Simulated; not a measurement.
These are results of DFT PBE, scalar-relativistic, plane waves, PAW, not measurements. All cells share a 420 eV cutoff and Γ-centred k meshes spaced at most about 0.3 Å⁻¹ (about 0.25 or finer for metals, 2π included). Collinear spin in cells that started with moments and kept them past the coarse steps, no spin elsewhere.

Temperature and zero-point effects are left out. All come from trial cells, and lower structures may exist.

**Question.** Which of these relaxed structures of Mg₃NiS₄ is the lowest in energy?
A.

```
CELL_PARAMETERS angstrom
3.63701 0.00000 0.00000
0.00000 3.63701 0.00000
0.00000 0.00000 10.11530
ATOMIC_POSITIONS crystal
Mg 0.00000 0.00000 0.75805
Mg 0.00000 0.00000 0.24195
Mg 0.50000 0.50000 0.50000
Ni 0.50000 0.50000 0.00000
S 0.00000 0.00000 0.00000
S 0.50000 0.50000 0.23361
S 0.00000 0.00000 0.50000
S 0.50000 0.50000 0.76639
```

B.

```
CELL_PARAMETERS angstrom
5.58106 0.00000 0.00000
0.00000 5.58106 0.00000
0.00000 0.00000 5.58106
ATOMIC_POSITIONS crystal
Mg 0.50000 0.00000 0.00000
Mg 0.00000 0.00000 0.50000
Mg 0.00000 0.50000 0.00000
Ni 0.50000 0.50000 0.50000
S 0.73827 0.26173 0.73827
S 0.73827 0.73827 0.26173
S 0.26173 0.26173 0.26173
S 0.26173 0.73827 0.73827
```

**Answer.** A. It has Mg and Ni ordered on rock salt sites, space group P4/mmm (No. 123); the next, B, with Mg and Ni ordered on zinc blende sites, space group P-43m (No. 215), lies 38 meV/atom higher. Largest moments: A no spin, B 1.3 μB. Counting S atoms around Mg and Ni (those within 1.25 times the shortest such distance or 1.15 times the sum of covalent radii, 1.27 where that leaves under three), the lowest has Mg 6, Ni 6 and the next has Mg 4, Ni 4.

No Hubbard U is applied to the 3d shell of Ni. The magnetic state reached may not be the lowest. Trial moments died out on the coarse mesh in P4/mmm; another magnetic start might hold. Cells relaxed within their symmetry can be saddle points. Some structure types and database cells were kept out of the candidates from the start, so a known form may be missing.

Wall times with 8 atoms in the input, where recorded: PBE single point, 6.8 s; PBE cell relaxation (2 runs), 32 to 58 s each. They ran on one thread of AMD EPYC 9R45 (Zen 5). Launch command: `dft run input.yaml --threads 1 --pin off --max-ram 2560MiB --backend cpu --events-out ev --progress --plain --runs-dir out`. Each time covers all that its run computed. The hosts were shared, so the times are rough. The program was a development build.
